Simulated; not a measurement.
LaN (zincblende), relaxed with r2SCAN, was run in a PAW code under altered settings. All numbers are computed, without spin polarisation but where a row says otherwise.

```xyz
2
Lattice="0.0000 2.8024 2.8024 2.8024 0.0000 2.8024 2.8024 2.8024 0.0000" Properties=species:S:1:pos:R:3 pbc="T T T"
La    0.0000    0.0000    0.0000
N     1.4012    1.4012    1.4012
```

The base run's other keys:
```yaml
kpoints:
  mp_grid: { grid: [4, 4, 4] }
hamiltonian:
  xc: hse06
scf:
  occupations: { method: fixed }
  n_extra_bands: 4
```

It takes 15 iterations with 869 plane waves at 420 eV and 8 k points, and leaves a mean stress of -0.88 GPa. The gap over this mesh is 2.177 eV.

Outcomes, with energy and stress as changes against the base:

| setting | outcome | ΔF (meV/atom) | Δ mean stress (GPa) | gap on the mesh (eV) | iterations |
| --- | --- | --- | --- | --- | --- |
| PBE hybrid, exx coeff 0.15, omega 0.1 1/Å | converged | – | +0.4 | 1.963 | 15 |
| PBE hybrid, exx coeff 0.5, omega 0.5 1/Å | converged | – | -0.6 | 2.221 | 19 |
| PBE hybrid, exx coeff 0.35, omega 0.2078 1/Å | converged | – | -0.4 | 2.586 | 17 |
| PBE hybrid, exx coeff 0.3, omega 0.5 1/Å | converged | – | +0.1 | 1.807 | 16 |
| scf.occupations: methfessel_paxton 0.05 | converged | 0.0 | 0.0 | 2.177 | 16 |
| scf.occupations: methfessel_paxton 0.2 | converged | 0.0 | 0.0 | 2.177 | 25 |

A dash marks a value that wasn't obtained or can't be compared. Stress is positive in compression.

- PBE hybrid, exx coeff 0.15, omega 0.1 1/Å. That is 15 % exact exchange, screened with ω = 0.1 1/Å, against HSE06's 25 % screened at 0.208 1/Å. The mean stress moves by +0.4 GPa and the gap on the mesh by -0.214 eV (to 1.963). Totals of different functionals aren't comparable. The program warns that on this mesh the truncation of the exchange isn't bounded, so part of the change can be an error of the mesh.
- PBE hybrid, exx coeff 0.5, omega 0.5 1/Å. That is 50 % exact exchange, screened with ω = 0.5 1/Å, against HSE06's 25 % screened at 0.208 1/Å. The mean stress moves by -0.6 GPa and the gap on the mesh by +0.043 eV (to 2.221). Totals of different functionals aren't comparable.
- PBE hybrid, exx coeff 0.35, omega 0.2078 1/Å. That is 35 % exact exchange, screened with ω = 0.2078 1/Å, against HSE06's 25 % screened at 0.208 1/Å. The mean stress moves by -0.4 GPa and the gap on the mesh by +0.409 eV (to 2.586). Totals of different functionals aren't comparable.
- PBE hybrid, exx coeff 0.3, omega 0.5 1/Å. That is 30 % exact exchange, screened with ω = 0.5 1/Å, against HSE06's 25 % screened at 0.208 1/Å. The mean stress moves by +0.1 GPa and the gap on the mesh by -0.370 eV (to 1.807). Totals of different functionals aren't comparable.

Within 1 meV an atom, 0.1 GPa and 0.005 eV of the base stay: scf.occupations: methfessel_paxton 0.05; scf.occupations: methfessel_paxton 0.2.

The runs are scalar-relativistic, without spin-orbit coupling.

The stress of a hybrid is loosely converged in these runs.

The meshes of the hybrids are coarse, so their gaps aren't converged to the digits shown.

Run times: 7 timed runs behind this (inputs of 2 atoms) took 14 to 25 s of wall time each (median 21 s), on 4 threads (processor not recorded). Among them: HSE06 single point, 21 s. Launch command: `dft run input.yaml --threads 4 --pin off --max-ram 3686MiB --backend cpu --events-out ev --progress --plain --runs-dir out`. The program was a development build.
